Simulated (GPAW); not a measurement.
Crystal: TbN.

```
Tb N
1.0
     2.97558    0.00000    0.00000
     0.00000    2.97558    0.00000
     0.00000    0.00000    2.97558
Tb N
1 1
Direct
  0.00000 0.00000 0.00000
  0.50000 0.50000 0.50000
```

The cell comes from a database or a generator and needn't be the stable form of this composition.

Base run:

```yaml
Program: GPAW 26.7.0
Functional: PBE
Potentials_or_basis: GPAW PAW data sets (gpaw-data 1.2.1)
Cutoff: 600 eV
Basis: pw
k_mesh: 6 × 6 × 6
Occupations: gaussian, width 0.05 eV
Spin: collinear spin, ferromagnetic start
Starting_moments: "[6.0, 0.0] μB"
Fixed_moment: 6 μB
Hubbard_terms: Tb f U = 7 eV
```

Its results: pressure -3.0 GPa; net moment 6.00 μB per cell; site moments Tb +6.03; N +0.00 μB.

Problem. The run is repeated on the same cell with these changes: fixed moment from 6 μB to none; hubbard terms from Tb f U = 7 eV to Tb f U = 1.5 eV. What comes out?

Solution. Pressure -2.6 GPa; net moment 6.10 μB per cell; site moments Tb +5.90; N +0.06 μB.

Caveats: the cutoff is short for stress and forces, so pressures can be off by a GPa or more; one-centre terms of the f shell are cut off; the magnetic or orbital state may not be the lowest; the total moment is fixed, so each spin has its own Fermi level (some runs).

Two timed runs behind this (inputs of 2 atoms) took 34 s of wall time each, on one thread of Arm Neoverse V1. The hosts were shared, so the times are rough.
